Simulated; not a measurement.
Theory: DFT PBE, scalar-relativistic, plane waves, PAW, and for the lanthanide a 4f-in-core norm-conserving potential. Settings: cutoff 690 eV, Γ-centred meshes spaced at most about 0.3 Å⁻¹, and about 0.25 Å⁻¹ or finer for metals (2π included), Gaussian smearing. No spin polarisation in the final relaxations.

Temperature and zero-point effects are left out.

Two relaxed structures of TmCl:

A. Space group P6/mmm (No. 191), hexagonal, a = 3.668 Å, c = 5.148 Å. Tm is surrounded by 2 Cl at 2.57 Å; Cl has 2 Tm at 2.57 Å.

B. Space group Pm-3m (No. 221), cubic, a = 3.448 Å. Tm has 8 Cl at 2.99 Å and 6 Tm at 3.45 Å; Cl is surrounded by 8 Tm at 2.99 Å and 6 Cl at 3.45 Å.

Question: Which is lower in energy, and by how much?

Answer: A is lower, by 0.37 eV/atom. A has space group P6/mmm (No. 191), 30.0 Å³/atom and no gap on its mesh; B has the caesium chloride type, space group Pm-3m (No. 221), 20.5 Å³/atom and no gap. Counting Cl atoms around Tm (those within 1.25 times the shortest such distance or 1.15 times the sum of covalent radii, 1.27 where that leaves under three), A has Tm 2 and B has Tm 8. The lower one is the more open, so pressure narrows the difference. Both come from invented guesses. A third cell relaxed alike, in P6_3/mmc, lies 74 meV/atom below the lower of the two.

Cells relaxed within their symmetry can be saddle points.

The lanthanide is trivalent by construction, without f bands, f moments or other valences.

Time and hardware: 3 of the runs behind this (PBE cell relaxation; inputs of 2 to 4 atoms) took 74 s to 3.5 min of wall time each, on one thread of Intel Xeon at 2.5 GHz (Skylake/Cascade Lake). Launch command: `dft run input.yaml --threads 1 --pin off --max-ram 2560MiB --backend cpu --events-out ev --progress --plain --runs-dir out`. The hosts were shared, so the times are rough. The program was a development build.
